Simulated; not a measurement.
Start of a relaxation of CdHg₃Te₄:

```yaml
crystal:
  lattice:
    - [4.40775, 0.00000, 0.00000]
    - [-2.20388, 3.81723, 0.00000]
    - [0.00000, 0.00000, 14.46480]
  atoms:
    - { symbol: Cd, position: [0.33333, 0.66667, 0.50018] }
    - { symbol: Hg, position: [0.33333, 0.66667, 0.00018] }
    - { symbol: Hg, position: [0.66667, 0.33333, 0.25018] }
    - { symbol: Hg, position: [0.66667, 0.33333, 0.75018] }
    - { symbol: Te, position: [0.33333, 0.66667, 0.18732] }
    - { symbol: Te, position: [0.33333, 0.66667, 0.68732] }
    - { symbol: Te, position: [0.66667, 0.33333, 0.43732] }
    - { symbol: Te, position: [0.66667, 0.33333, 0.93732] }
```

Theory: DFT PBE, scalar-relativistic, plane waves, PAW. Cutoff 420 eV, Gaussian smearing, Γ-centred meshes. Cell and atoms relax first on a coarse mesh and then on a finer one. In between, the cell is made exact in the group found at 0.06 Å. In metals the finer mesh still leaves noise of several meV/atom or more. The steps can't lower the symmetry of their start. No spin polarisation.

A guess keeps its type if space group and coordination stay and the shape of the cell changes little (axis ratios within about 15 %, angles within 6°); the volume may change.

Problem. Will the relaxed cell still be of the starting type?

Solution. It keeps its type. The symmetry stays P3m1 (No. 156). The volume per atom grows by 20.6 %, from 30.4 to 36.7 Å³. The shortest distance goes from 2.70 Å (Cd–Te and Hg–Te) to 2.87 Å (Cd–Te). The ratio c/a of the conventional cell changes by a factor of 1.00. Counting neighbours within 15 % of an atom's shortest distance, the start has Cd 4, Hg 4, Te 4 and the end Cd 4, Hg 4, Te 4.

The last run used a 12×12×4 mesh (in the run's order of axes) for its 8-atom cell and Gaussian smearing of 0.10 eV. These runs have no spin–orbit coupling, which can matter for Hg and Te. A structure relaxed within its symmetry needn't be a true minimum.

Wall-clock times with 8 atoms in the input, where recorded: PBE single point, 46 s; PBE cell relaxation (2 runs), 5 to 19 min each. They ran on one thread of Intel Xeon at 2.5 GHz (Skylake/Cascade Lake). Launch command: `dft run input.yaml --threads 1 --pin off --max-ram 2560MiB --backend cpu --events-out ev --progress --plain --runs-dir out`. The times give a sense of scale, and aren't a controlled comparison. The hosts were shared, and the program was a development build.
